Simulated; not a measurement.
**Two states of CoF2**

```
Co F
1.0
     4.77328    0.00000    0.00000
     0.00000    4.77328    0.00000
     0.00000    0.00000    3.13772
Co F
2 4
Direct
  0.00000 0.00000 0.00000
  0.50000 0.50000 0.50000
  0.30400 0.30400 0.00000
  0.69600 0.69600 0.00000
  0.80400 0.19600 0.50000
  0.19600 0.80400 0.50000
```

Method: PBE, with U_eff = 6.09 eV on Co d (all-electron-ortho-atomic projectors); PAW, plane waves to 420 eV, 5×5×8 Γ-centred mesh, fermi-dirac occupations (width 0.1 eV), atoms fixed.

State A: Co1 up, Co2 up (collinear spin). State B: Co1 up, Co2 down (collinear spin).

Q: Compare the two self-consistent states.

A: State B is lower by 4.2 meV an atom at zero smearing.

| state | free energy (meV/atom) | largest moment in a small sphere (μB) | net moment (μB/cell) | gap on mesh (eV) | pressure (GPa) | largest force (eV/Å) |
| --- | --- | --- | --- | --- | --- | --- |
| A | 4.2 | 2.66 | 6.00 | 4.38 | 5.3 | 0.07 |
| B | 0.0 | 2.65 | 0.00 | 4.71 | 5.1 | 0.08 |

Origin: a known structure type with other elements, at an estimated volume, so it need not be a known compound. Caveats: gaps of Fe, Co and Ni magnets come out low on these datasets; an odd or shifted mesh can miss the band edges, so this level's true gap may be smaller.

Timing: of two timed runs behind this (inputs of 6 atoms), the shorter took 67 s of wall time and the longer 81 s, on one thread (processor not recorded). The program was a development build.
